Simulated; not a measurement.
The calculation used DFT PBE, scalar-relativistic, plane waves, PAW. Several structures of BiBr2 were relaxed, and the powder pattern of one of them was computed from 10° to 70° in 2θ (λ = 1.5406 Å; lines under 1 % are left out).

Cu Kα1 powder pattern (kinematic, no thermal factors).
```json
{"2θ (°)": "20.92", "relative intensity": "71"}
{"2θ (°)": "24.20", "relative intensity": "1"}
{"2θ (°)": "34.48", "relative intensity": "100"}
{"2θ (°)": "40.68", "relative intensity": "40"}
{"2θ (°)": "49.57", "relative intensity": "18"}
{"2θ (°)": "54.36", "relative intensity": "18"}
{"2θ (°)": "61.78", "relative intensity": "37"}
{"2θ (°)": "65.99", "relative intensity": "13"}
```

Problem. Which structure gives it?
A. Space group I4/mmm (No. 139), tetragonal, a = 3.629 Å, c = 14.810 Å. Around Bi lie 8 Br at 3.21 Å and 4 Bi at 3.63 Å; around Br lie 4 Bi at 3.21 Å, 4 Br at 3.63 Å and 1 Br at 3.86 Å.
B. Space group P4_2/nmc (No. 137), tetragonal, a = 5.325 Å, c = 8.451 Å. Around Bi lie 4 Br at 2.89 Å; Br has 2 Bi at 2.89 Å.
C. Space group Fm-3m (No. 225), cubic, a = 7.350 Å. Bi has 8 Br at 3.18 Å; Br has 4 Bi at 3.18 Å and 6 Br at 3.68 Å.

Solution. C. Its strongest line, at 2θ = 34.48°, has d = λ/(2 sin θ) = 2.599 Å and is the (2 2 0) reflection of the conventional Fm-3m cell with a = 7.350 Å. The others have their strongest lines at 30.5° (A); 19.7° (B).

The cells needn't be stable.
